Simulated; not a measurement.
input.yaml

```yaml
crystal:
  lattice:
    - [0.0, 2.6761756775, 2.6761756775]
    - [2.6761756775, 0.0, 2.6761756775]
    - [2.6761756775, 2.6761756775, 0.0]
  atoms:
    - { symbol: Si, position: [0.5, 0.5, 0.5] }
    - { symbol: Si, position: [0.75, 0.75, 0.75] }
hamiltonian:
  xc: rpbe
  pseudopotentials:
    kind: paw
    paw:
      Si: "pseudopotentials/Si.paw"
basis:
  ecutwfc: 420
  fft_grid_basis: typed
kpoints:
  mp_grid: { grid: [9, 9, 9], shift: [0, 0, 0] }
magnetization:
  spin_polarized: false
scf:
  occupations: { method: fermi_dirac, width: 0.05 }
output:
  stress: true
```

Output

```
Engine: dft, x86_64-unknown-linux-gnu
Pseudopotentials: kind: paw
Pseudopotential: Si, paw, valence charge 4, recommended cutoff 420 eV (normal) 
Functional definition: RPBE
  parameter kappa = 0.804
  parameter beta = 0.06672455060314922
  exchange = rpbe_x(kappa = kappa, mu = beta*pi^2/3)
  correlation = pbe_c(beta = beta)
Crystal: 2 atoms, lattice volume = 38.333 Å³
Basis set: ecut = 420 eV, 725 PW (Γ)
Bands: 8, of which v1, the nominal top of the filled ones, is band 4 counted from 1 (3 counted from 0)
Symmetry: 48 space group operations
Space group: Fd-3m (ITA 227), of the structure as read, at distance tolerance 3.4e-5 Å
k-points: 35 of 729
Non-local potential: Si, projectors of the file, l = 0: 2, l = 1: 2, l = 2: 2
PAW form: soft (Blöchl's): semilocal exchange-correlation on the pseudo side does not see the compensation charge
PAW frozen core: Si, regenerated for the run's functional, and the local potential with it (the file was generated under x = pbe(κ = 0.804, μ = 0.2195149727645171), c = pbe(β = 0.06672455060314922))
PAW one-centre angular grid: Si, 110 points (default); XC on 64 Gauss nodes
Initial density: superposition of atomic densities (neutral atoms: chi_scale 0, normalization atom), corrected by the library's trained network
Initial wavefunctions: pseudopotential atomic-orbital guess
Functional: x = rpbe, c = pbe(β = 0.06672455060314922)
SCF iter   1: F=—  HF=-1277.725182 eV  |F-HF|=—  |Δ(HF+E_count)|=         —  Δρ=1.48e-3  dr2=4.58e-4  ethr=1.77e-3  ⟨swp⟩=5.9  Hψ=2488  notcnv=0
SCF iter   2: F=—  HF=-1277.725698 eV  |F-HF|=—  |Δ(HF+E_count)|=   5.16e-4  Δρ=7.48e-4  dr2=1.19e-4  ethr=5.73e-6  ⟨swp⟩=2.3  Hψ=697  notcnv=0
SCF iter   3: F=—  HF=-1277.725843 eV  |F-HF|=—  |Δ(HF+E_count)|=   1.45e-4  Δρ=1.06e-4  dr2=2.25e-6  ethr=1.48e-6  ⟨swp⟩=2.1  Hψ=414  notcnv=0
SCF iter   4: F=—  HF=-1277.725849 eV  |F-HF|=—  |Δ(HF+E_count)|=   5.62e-6  Δρ=3.67e-5  dr2=2.70e-7  ethr=2.81e-8  ⟨swp⟩=2.2  Hψ=418  notcnv=0
iter 5 did not close the SCF: its close was put off for the readings that it lacked (scf_convergence_deferred on its scf_iter line)
SCF iter   5: F=-1277.725849 eV  HF=-1277.725849 eV  |F-HF|=1.02e-9  |Δ(HF+E_count)|=   4.35e-7  Δρ=6.51e-6  dr2=1.00e-8  ethr=3.37e-9  ⟨swp⟩=2.1  Hψ=420  notcnv=0
SCF iter   6: F=-1277.725849 eV  HF=-1277.725849 eV  |F-HF|=7.05e-12  |Δ(HF+E_count)|=  5.68e-11  Δρ=7.55e-7  dr2=1.52e-10  ethr=1.26e-10  ⟨swp⟩=2.0  Hψ=890  notcnv=0
SCF 1 converged in 6 iterations: F = -1277.725849 eV  dr2 = 1.52e-10
SCF converged after 6 iterations
Free energy (F): -1277.725849 eV
Harris-Foulkes:  -1277.725849 eV  (|F-HF|=7.05e-12)
Internal energy: -1277.725815 eV  (E = F + TS)
E sigma→0 (E₀):  -1277.725832 eV
Entropy (-TS):   -0.000034 eV (-0.017 meV/atom)
Fermi energy:    7.037739 eV
--- Per-component energies (eV) ---
  E_band       = 12.751861
  E_kinetic    = 82.322591
  E_local      = -51.131379  (includes V_loc(G=0)·N_el)
  E_nonlocal   = 51.513482
  E_hartree    = 14.394238
  E_xc         = -111.249209
  E_vxc        = -94.182181  (∫ρ·V_xc dr)
  E_paw        = -1031.650483  (= ΣΔE_a)
  E_vpaw       = -4.559076  (= ΣTr[D̂ρ^β])
  E_aug_tail   = 0.000012  (compensation charges beyond the density's cutoff)
  E_ewald      = -231.877101
  E_core_change = -0.047966  (= ΣΔE_core)
  E_smearing   = -0.000034  (= −TS)
  E_closure    = 0.000000  (closes the sum)
  Σ components = -1277.725849   (vs F -1277.725849, Δ=0.00e0)
--- Stress (GPa, compression-positive) ---
        8.415811      -0.000000       0.000000
       -0.000000       8.415811      -0.000000
        0.000000      -0.000000       8.415811
  P = ⅓ Tr σ = 8.4158 GPa (84.158 kbar)
```

The RPBE equation of state behind this (2 atoms in its input) took 1.1 s of wall time on one thread (processor not recorded). The program was a development build.
